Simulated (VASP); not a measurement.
# HfSiO₄, ion-clamped dielectric tensor: which settings are enough?

HfSiO₄, I4_1/amd (no. 141), 12 atoms in the cell. PBEsol, ion-clamped dielectric tensor and Born charges; PAW potentials Hf_pv, Si, O (PBE set). VASP 6.6.1.

Wanted: high-frequency dielectric tensor within 1 %; Born charges within 0.02 e.

Geometry: relaxed with this functional.

POSCAR:
```
HfSiO4
1.0
   -3.2795868574      3.2795868574      2.9794709591
    3.2795868574     -3.2795868574      2.9794709591
    3.2795868574      3.2795868574     -2.9794709591
Hf Si O
2 2 8
Direct
    0.0000000000      0.0000000000      0.0000000000
    0.7500000000      0.2500000000      0.5000000000
    0.5000000000      0.5000000000      0.0000000000
    0.2500000000      0.7500000000      0.5000000000
    0.6825484414      0.4972353925      0.8146869511
    0.2472353925      0.9325484414      0.3146869511
    0.6825484414      0.8678614904      0.1853130489
    0.6178614904      0.9325484414      0.6853130489
    0.0674515586      0.3821385096      0.3146869511
    0.5027646075      0.3174515586      0.1853130489
    0.0674515586      0.7527646075      0.6853130489
    0.1321385096      0.3174515586      0.8146869511
```

The series start from k mesh: 6x6x6; Plane-wave cutoff (eV): 520; SCF threshold (eV): 1e-8; Precision mode: Accurate; Method: perturbation theory (LEPSILON); Bands in all (NBANDS): default; Projectors in real space: False. Each series keeps the choices made before it, and each single choice may use up half of a tolerance.

## k mesh

| k mesh | High-frequency dielectric tensor, largest deviation against the largest value | Born charges, largest deviation (e) | Time (s) |
|---|---|---|---|
| 3x3x3 | 0.12 % | 0.002 | 172 |
| 4x4x4 | 0.0078 % | 0.000 | 284 |
| 5x5x5 | 0.0011 % | 0.000 | 395 |
| 6x6x6 | 0 % | 0.000 | 606 |
| 7x7x7 (reference) | 0 % | 0.000 | 704 |

Chosen: 3x3x3, the loosest value from which every tighter one stays within half of the tolerance.

## Plane-wave cutoff (eV)

| Plane-wave cutoff (eV) | High-frequency dielectric tensor, largest deviation against the largest value | Born charges, largest deviation (e) | Time (s) |
|---|---|---|---|
| 320 | 0.68 % | 0.028 | 78 |
| 400 | 0.24 % | 0.007 | 102 |
| 460 | 0.017 % | 0.001 | 135 |
| 520 | 0.034 % | 0.001 | 172 |
| 640 (reference) | 0 % | 0.000 | 234 |

Chosen: 400.

## SCF threshold (eV)

| SCF threshold (eV) | High-frequency dielectric tensor, largest deviation against the largest value | Born charges, largest deviation (e) |
|---|---|---|
| 0.0001 | 0.0029 % | 0.001 |
| 1e-5 | 0.002 % | 0.000 |
| 1e-6 | 0.0017 % | 0.000 |
| 1e-7 | 0.00017 % | 0.000 |
| 1e-8 (reference) | 0 % | 0.000 |

Chosen: 0.0001.

## Precision mode

| Precision mode | High-frequency dielectric tensor, largest deviation against the largest value | Born charges, largest deviation (e) | SCF iterations |
|---|---|---|---|
| Accurate | 0 % | 0.000 | 81 |
| Normal | 0.0022 % | 0.000 | 82 |
| Single | 0.0032 % | 0.000 | 83 |

Chosen: Accurate.

## Method

| Method | High-frequency dielectric tensor, largest deviation against the largest value | Born charges, largest deviation (e) | SCF iterations |
|---|---|---|---|
| perturbation theory (LEPSILON) | 0 % | 0.000 | 81 |
| LEPSILON with LPEAD | 0.33 % | 0.014 | 53 |
| LEPSILON with LPEAD, IPEAD 2 | 1.6 % | 0.016 | 53 |

Chosen: perturbation theory (LEPSILON).

## Empty bands

| Empty bands | High-frequency dielectric tensor, largest deviation against the largest value | Born charges, largest deviation (e) | SCF iterations | Time (s) |
|---|---|---|---|---|
| default | 0 % | 0.000 | 81 | 60 |
| one | 0.016 % | 0.001 | 78 | 58 |
| many | 0.0083 % | 0.002 | 67 | 110 |

Chosen: default.

## Projectors in real space

| Projectors in real space | High-frequency dielectric tensor, largest deviation against the largest value | Born charges, largest deviation (e) | SCF iterations | Time (s) |
|---|---|---|---|---|
| False | 0 % | 0.000 | 81 | 60 |
| Auto | 0.0013 % | 0.000 | 82 | 98 |

Chosen: False.

## All choices together

| Input | High-frequency dielectric tensor, largest deviation against the largest value | Born charges, largest deviation (e) | Time (s) |
|---|---|---|---|
| program defaults, k mesh 3x3x3 (naive) | 5.6 % | 0.213 | 46 |
| chosen settings | 0.11 % | 0.006 | 60 |
| reference settings throughout | 0 % | 0.000 | 957 |

The tolerance is met.

Values of the reference run: High-frequency dielectric tensor: 3.889, 3.889, 4.122.

## The input

INCAR:
```
SYSTEM = HfSiO4
ALGO = Normal
EDIFF = 1E-4
ENCUT = 400
GGA = PS
ISMEAR = 0
KPAR = 4
LASPH = .TRUE.
LCHARG = .FALSE.
LEPSILON = .TRUE.
LREAL = .FALSE.
LWAVE = .FALSE.
NELM = 120
PREC = Accurate
SIGMA = 0.02
```

KPOINTS:
```
Automatic mesh
0
Gamma
  3 3 3
  0 0 0
```

Commands:
```
cat potpaw_PBE.64/Hf_pv/POTCAR potpaw_PBE.64/Si/POTCAR potpaw_PBE.64/O/POTCAR > POTCAR
mpirun -np 4 vasp_std > vasp.out
```

Limits: differences of forces, stresses or dipoles magnify SCF noise, so a threshold of 1e-7 eV is safer than a looser one that happens to pass; the cell was relaxed beforehand at a higher cutoff and on a dense mesh; whether these settings would do for relaxing it wasn't tried.

The chosen input took VASP 6.6.1 60 s on 4 cores (Intel Xeon Platinum 8375C @ 2.90GHz (Ice Lake)), a shared host.

## An input that fails: band parallelism (NCORE) with linear response

VASP's message: VASP internal routines have requested a change of the k-point set. Unfortunately, this is only possible if NPAR=number of nodes. Please remove the tag NPAR from the INCAR file and restart the ….

Changes against the starting input:
```
- KPAR = 4
+ KPAR = 1
+ NCORE = 2
```
